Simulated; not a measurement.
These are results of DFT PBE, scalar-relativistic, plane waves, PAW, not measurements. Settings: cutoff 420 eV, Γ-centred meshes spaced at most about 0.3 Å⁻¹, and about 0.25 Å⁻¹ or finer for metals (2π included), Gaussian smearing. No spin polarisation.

Each guess is relaxed in cell and atoms at zero pressure, on a coarse mesh first where it starts far from rest and then on a converged one. The steps can't lower the symmetry of the start, but it can rise. Energies are static (0 K, no zero-point motion).

Two unrelaxed guesses for CaInC4N4:

Guess 1.

Space group P-43m (No. 215). a = 6.213 Å, b = 6.213 Å, c = 6.213 Å, α = 90.00°, β = 90.00°, γ = 90.00°
| atom | site | symmetry | x | y | z |
| --- | --- | --- | --- | --- | --- |
| Ca | 1b | -43m | 0.5000 | 0.5000 | 0.5000 |
| In | 1a | -43m | 0.0000 | 0.0000 | 0.0000 |
| C | 4e | .3m | 0.1859 | 0.1859 | 0.1859 |
| N | 4e | .3m | 0.2947 | 0.2947 | 0.2947 |

Guess 2.

Space group P-43m (No. 215). a = 6.205 Å, b = 6.205 Å, c = 6.205 Å, α = 90.00°, β = 90.00°, γ = 90.00°
| atom | site | symmetry | x | y | z |
| --- | --- | --- | --- | --- | --- |
| Ca | 1a | -43m | 0.0000 | 0.0000 | 0.0000 |
| In | 1b | -43m | 0.5000 | 0.5000 | 0.5000 |
| C | 4e | .3m | 0.1960 | 0.1960 | 0.1960 |
| N | 4e | .3m | 0.3048 | 0.3048 | 0.3048 |

Question: Where do they end, and which end is lower?

Answer: Guess 1 ends lower, by 166 meV/atom. Guess 1: P-43m at 24.0 Å³/atom → P-43m at 28.4 Å³/atom; Guess 2: P-43m at 23.9 Å³/atom → P-43m at 29.5 Å³/atom. The shortest distance is 1.17 Å (C–N) in the end of guess 1 and 1.18 Å (C–N) in the end of guess 2. End of guess 1. Conventional cell: a = 6.571 Å. Ca is surrounded by 4 N at 2.35 Å; In is surrounded by 4 C at 2.17 Å; around C lie 1 N at 1.17 Å and 1 In at 2.17 Å; N is surrounded by 1 C at 1.17 Å and 1 Ca at 2.35 Å. End of guess 2. Conventional cell: a = 6.654 Å. Ca has 4 C at 2.49 Å; around In lie 4 N at 2.09 Å; C has 1 N at 1.18 Å and 1 Ca at 2.49 Å; N has 1 C at 1.18 Å and 1 In at 2.09 Å.

Ends held by symmetry can be saddle points. Even the lowest of the cells shown lies +0.23 eV/atom against the elements. In P-43m at 28.4 Å³/atom, P-43m at 29.5 Å³/atom an odd number of electrons in the primitive cell allows no gap without spin; a larger cell or a magnetic state could open one. A magnetic state wasn't ruled out in cells without spin, among them P-43m at 28.4 Å³/atom, P-43m at 29.5 Å³/atom. Some types were kept out of the candidates beforehand, so the set may lack a known form.
